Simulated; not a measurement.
A crystal relaxed with r2SCAN has space group P3m1 (No. 156) and a = 3.812 Å, c = 6.780 Å.

| atom | site | x | y | z |
| --- | --- | --- | --- | --- |
| Ag | 1b | 0.3333 | 0.6667 | 0.0134 |
| Xx | 1c | 0.6667 | 0.3333 | 0.5212 |
| S | 1b | 0.3333 | 0.6667 | 0.3818 |
| S | 1c | 0.6667 | 0.3333 | 0.8335 |

With r2SCAN the gap is 0.60 eV and direct, at Γ. The HSE06 gap is direct at Γ: 1.03 eV. Meshes: r2SCAN 12×12×4, HSE06 6×6×4.

**Question.** Which element is Xx?
A. Ga
B. B
C. In
D. Al

**Answer.** D. Xx is Al: AgAlS₂, ordered on the wurtzite lattice (P3m1) with 4 atoms a cell. Ag is surrounded by 4 S at 2.50–2.52 Å; Al is surrounded by 4 S at 2.12–2.40 Å; S is surrounded by 3 Al at 2.40 Å and 1 Ag at 2.50 Å; S is surrounded by 1 Al at 2.12 Å and 3 Ag at 2.52 Å.

No spin polarisation and no zero-point or thermal motion; the cell was built from a prototype and may be hypothetical.

The runs are scalar-relativistic, without spin-orbit coupling.

The meshes of the hybrids are coarse, so their gaps aren't converged to the digits shown.

Time and hardware: 6 timed runs behind this (inputs of 4 atoms) took 22 s to 4.4 min of wall time each (median 2 min), on 2 threads of Arm Neoverse N1. For example: r2SCAN single point, 34 s; HSE06 single point, 4.4 min. Each time covers all that its run computed. The hosts were shared with other jobs. The program was a development build.
